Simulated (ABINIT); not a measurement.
The system is CaF2.

```xyz
3
Lattice="3.6090 0.0000 0.0000 -1.8045 3.1255 0.0000 0.0000 0.0000 5.0789" Properties=species:S:1:pos:R:3 pbc="T T T"
Ca    0.0000    0.0000    0.0000
F     0.0000    2.0837    0.9577
F     1.8045    1.0418    4.1212
```

The cell was built by a generator and needn't be a form met in nature.

| Item | Value |
| --- | --- |
| Program | ABINIT 10.8.3 (patched build) |
| Task | single point |
| Functional | PBE |
| Potentials or basis | JTH PAW PBE v2.0 |
| Cutoff | 626 eV |
| k mesh | 9 × 9 × 5 |
| Occupations | fermi-dirac, width 0.05 eV |
| Spin | no spin polarisation |

On this cell: pressure -0.1 GPa; largest force under 0.003 eV/Å; band gap on the k mesh 6.57 eV, indirect (least direct gap 6.61 eV).

The same run follows on a disturbed copy (atoms moved at random, drawn with an rms of 0.05 Å):

```
CELL_PARAMETERS angstrom
3.60897 0.00000 0.00000
-1.80448 3.12546 0.00000
0.00000 0.00000 5.07890
ATOMIC_POSITIONS crystal
Ca 0.99054 0.99315 0.00878
F 0.34091 0.67354 0.19822
F 0.66221 0.33104 0.80923
```

Q: What does the disturbed cell give?

A: The energy moves by +4.6 meV/atom; pressure -0.9 GPa; largest force 0.263 eV/Å; band gap on the k mesh 6.57 eV, indirect (least direct gap 6.60 eV).

Forces on the atoms (eV/Å):
```
Ca   0.142  0.154 -0.159
F   -0.155 -0.158 -0.093
F    0.014  0.004  0.252
```

Stress tensor (GPa, compression positive):
```
-0.70  0.17 -0.42
 0.17 -1.01 -0.40
-0.42 -0.40 -1.06
```

Caveats: an odd mesh through Γ misses points on the zone boundary, where band edges often lie.

Timing: of two timed runs behind this (PBE single point; inputs of 3 atoms), the shorter took 60 s of wall time and the longer 4.6 min, on one thread of Arm Neoverse V1. Launch command: `abinit run.abi > log 2>&1`. The hosts were shared with other jobs.
